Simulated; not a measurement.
Relaxing Ni3Se

Method: DFT PBE, scalar-relativistic, plane waves, PAW. Cutoff 420 eV, Γ-centred k mesh, Gaussian smearing, collinear spin, first started from parallel moments.

The start puts Ni3Se on the Cu3Au (L1_2) structure type (Pm-3m, No. 221), with Se in place of Au, Ni in place of Cu, at a guessed volume.

```
CELL_PARAMETERS angstrom
3.78101 0.00000 0.00000
0.00000 3.78101 0.00000
0.00000 0.00000 3.78101
ATOMIC_POSITIONS crystal
Ni 0.00000 0.50000 0.50000
Ni 0.50000 0.00000 0.50000
Ni 0.50000 0.50000 0.00000
Se 0.00000 0.00000 0.00000
```

Cell and atoms relax at zero pressure; the relaxation can't lower the symmetry of the start. After a coarse first stage the cell is made exact in the group found at 0.06 Å.

The zero of energy is the elements' standard structures at the same level; no fitted shifts are applied.

(1) Describe the relaxed structure.

(2) What are its volume, energy, gap and moment?

Answers

(1) It keeps Pm-3m (No. 221). The result has the Cu3Au (L1_2) structure. Conventional cell: a = 3.655 Å. Ni is coordinated by 4 Se at 2.58 Å and 8 Ni at 2.58 Å; Se is coordinated by 12 Ni at 2.58 Å.

Space group Pm-3m (No. 221). a = 3.655 Å, b = 3.655 Å, c = 3.655 Å, α = 90.00°, β = 90.00°, γ = 90.00°
```json
{"atom": "Ni", "site": "3c", "symmetry": "4/mm.m", "x": "0.0000", "y": "0.5000", "z": "0.5000"}
{"atom": "Se", "site": "1a", "symmetry": "m-3m", "x": "0.0000", "y": "0.0000", "z": "0.0000"}
```

(2) The volume per atom is 12.21 Å³ and the density is 8.67 g/cm³. The energy over the elements is 0.12 eV/atom. The gap on the 12×12×12 mesh is 0 eV (a metal). The net moment per atom is 0.43 μB. The largest site moment is 0.54 μB.

The final run used a 12×12×12 mesh on its 4-atom cell and 0.10 eV smearing. The k mesh leaves about 4 meV/atom of noise in metals. Symmetry constrained the relaxation, so the result can be a saddle point.

Cost: 4 runs of about 3.5 core-minutes in all, on Intel Xeon Platinum 8259CL (Skylake/Cascade Lake) (shared hosts).